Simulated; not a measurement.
# Au-W mixtures: a scan of ordered alloys across composition

Program: an electronic-structure code through its Python package.

Notebook, run cell by cell (the value of a cell's last expression is shown):

```python
from collections import Counter
import warnings

import dft
import numpy as np
```

```python
TOLERANCE = 1e-05
ECUT = 500
KSPACING = 0.3
FILLING = "gaussian"
WIDTH_EV = 0.1
```

```python
def fcc(first, a):
    return (
        dft.Lattice.fcc(a)
        .space_group(225)
        .atom(first, [0, 0, 0])
        .primitive()
    )
```

```python
A_FIRST, A_LAST = 4.07, 3.99
```

```python
def solve(name, crystal):
    calc = (
        crystal.calculation()
        .scf(tolerance=TOLERANCE, algorithm="density_mixing")
        .mixing("broyden")
        .functional(dft.Functional.PBESOL)
        .basis(ECUT)
        .kpoints(spacing=KSPACING)
        .occupations(FILLING, width=WIDTH_EV)
        .band_table()
    )
    calc = calc.relax(force_tolerance=0.01, max_steps=60, cell=True)
    return calc.run(threads=1)
```

```python
def volume_per_atom(outcome):
    return abs(np.linalg.det(outcome.lattice.cell_ang)) / len(outcome.lattice.sites)
```

```python
def counts(outcome):
    return Counter(site.symbol for site in outcome.lattice.sites)

warnings.simplefilter("ignore")
```

```python
# swap the mixed sites of the conventional cell one by one
phases = {}
for k in range(4 + 1):
    a = A_FIRST + (A_LAST - A_FIRST) * k / 4
    cell = fcc("Au", a).conventional().resolved()
    sites = [site.position for site in cell.sites if site.symbol == "Au"]
    for position in sites[:k]:
        cell = cell.substitution("W", at=position, replaces="Au")
    phases[f"Au{4 - k}W{k}"] = cell.resolved()
```

```python
done = {name: solve(name, crystal) for name, crystal in phases.items()}
```

```python
# mixing quantities against the straight line between the end members, both on this lattice
x = {name: counts(o)["W"] / (counts(o)["Au"] + counts(o)["W"]) for name, o in done.items()}
first, last = min(x, key=x.get), max(x, key=x.get)
energy = {name: o.report["energy_sigma0_ev"] / len(o.lattice.sites) for name, o in done.items()}
volume = {name: volume_per_atom(o) for name, o in done.items()}
rows = []
for name in sorted(done, key=x.get):
    line = lambda table: (1 - x[name]) * table[first] + x[name] * table[last]
    rows.append((name, x[name], 1000 * (energy[name] - line(energy)), volume[name], 100 * (volume[name] / line(volume) - 1)))
print("      cell        x(W)  E_mix (meV/atom)  V (A^3/atom)  excess V (%)")
for row in rows:
    print(f"{str(row[0]):>10}  {row[1]:10.3f}  {row[2]:+16.1f}  {row[3]:12.3f}  {row[4]:+12.2f}")
```

          cell        x(W)  E_mix (meV/atom)  V (A^3/atom)  excess V (%)
         Au4W0       0.000              +0.0        17.035         +0.00
         Au3W1       0.250            +551.4        16.767         +0.01
         Au2W2       0.500            +175.3        16.028         -2.84
         Au1W3       0.750            -115.0        15.689         -3.32
         Au0W4       1.000              +0.0        15.959         +0.00

Mixing energies: +551 meV an atom at x(W) = 0.25 (volume +0.0 % off the straight line), +175 meV an atom at x(W) = 0.50 (volume -2.8 % off the straight line) and -115 meV an atom at x(W) = 0.75 (volume -3.3 % off the straight line).

What to keep in mind:
- These settings explore the input space; cutoff and mesh may be short of convergence.
- No spin polarisation was allowed.
- The program warned that this SCF threshold is loose for forces or stresses.
- The meshes are coarse for the metals among these phases, whose energies can be off by up to 40 meV an atom.
- Spin-orbit coupling, which matters for elements this heavy, is left out.
- These are small ordered cells, with both end members on the same lattice, which need not be their own; they aren't random solutions. Differences under about 40 meV an atom lie within the error of mesh and functional.
- The cells are prototypes set up for this calculation and needn't exist.
- The script silences warnings, which a real study should read.
- Run time: 80 s on 1 thread of Arm Neoverse V2, on a shared host, peak memory 0.51 GiB.
